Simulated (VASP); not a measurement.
Write the native input for VASP 6.6.1 that does the following.

| Quantity | Value |
| --- | --- |
| Task | single point |
| Functional | LDA |
| Potentials or basis | VASP PAW LDA potentials, release 64 (H) |
| Cutoff | 520 eV |
| k mesh | 1 × 1 × 1 |
| Occupations | gaussian, width 0.01 eV |
| Spin | no spin polarisation |
| Dipole correction | no |
| Further INCAR settings | ALGO = Fast; EDIFF = 1e-06; NBANDS = 8 |

The structure of H2 lies in POSCAR:

```
H
1.0
   10.0000000000      0.0000000000      0.0000000000
    0.0000000000     10.3000000000      0.0000000000
    0.0000000000      0.0000000000     10.6000000000
H
2
Direct
    0.5000000000      0.4854368932      0.4355962357
    0.5000000000      0.4854368932      0.5077999907
```

The input as run:

INCAR

```
SYSTEM = H
  PREC = Accurate
  ENCUT = 520
  EDIFF = 1E-6
  ISMEAR = 0
  SIGMA = 0.01
  LREAL = .False.
  LASPH = .True.
  NELM = 100
  ALGO = Fast
  ISIF = 2
  LWAVE = .False.
  LCHARG = .False.
  GGA = CA
  NBANDS = 8
```

KPOINTS

```
Automatic mesh
0
Gamma
  1 1 1
  0 0 0
```

Potentials or basis: VASP PAW LDA potentials, release 64 (H).

Run with:

```bash
$ cat potpaw_LDA.64/H/POTCAR > POTCAR
$ mpirun -np 1 vasp_gam > vasp.out
```

Results of the run:

The largest force is 0.013 eV/Å and the gap between the frontier levels is 9.99 eV.

Run time: 27 s on 1 thread of Intel(R) Xeon(R) Platinum 8488C (Sapphire Rapids), on a shared host, peak memory 0.59 GiB.
